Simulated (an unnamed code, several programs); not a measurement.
Al3Sb2P as one 6-atom ordering (Imm2) on the zincblende lattice, relaxed with r2SCAN in the unnamed code (plane waves, PAW): the symmetry is Imm2 (No. 44, orthorhombic); conventional cell a = 4.199 Å, b = 12.597 Å, c = 5.930 Å, 26.14 Å³ an atom. P has 4 Al at 2.38–2.45 Å; Al has 2 P at 2.45 Å and 2 Sb at 2.66 Å; Sb has 4 Al at 2.64–2.67 Å; Al has 1 P at 2.38 Å and 3 Sb at 2.64–2.67 Å. The cell was then scaled with its shape and fractional coordinates held, which makes it stiffer than a relaxed compression. Note: simulated data, non-magnetic, for a generated structure that need not be the stable one.

```csv
V (Å³/atom),E (meV/atom)
24.569,21.39
26.137,0.00
26.921,4.56
27.705,17.33
```

Q: Pass a cubic E = c₀ + c₁u + c₂u² + c₃u³, with u = V − 26.333 Å³, through these points.

A: c₀ = 0.29, c₁ = +2.983, c₂ = 7.575, c₃ = -0.5084 (meV and Å³).

Q: Where is the minimum, and what bulk modulus follows?

A: dE/du = 0 at u = -0.193, so V₀ = 26.14 Å³. B = V₀ d²E/dV² = 26.14 × (2c₂ + 6c₃u) = 26.14 × 15.740 = 411 meV/Å³, and 1 meV/Å³ is 0.16022 GPa: 66 GPa. A third-order Birch-Murnaghan fit to all five points gives 26.14 Å³ and 65 GPa.

Q: Predict the energy and the pressure at the withheld volume, 25.353 Å³.

A: With u = -0.980: E ≈ 5.12 meV and P = −dE/dV ≈ +2.14 GPa. The run gives 5.06 meV and, from its stress, +2.13 GPa.

Timing: 5 of the runs behind this (r2SCAN single point; inputs of 6 atoms) took 31 to 34 s of wall time each (median 33 s), on 2 threads of Arm Neoverse N1. Launch command: `dft run input.yaml --threads 2 --pin off --max-ram 3686MiB --backend cpu --events-out ev --progress --plain --runs-dir out`. The hosts were shared, so the times are rough. The unnamed code was a development build.
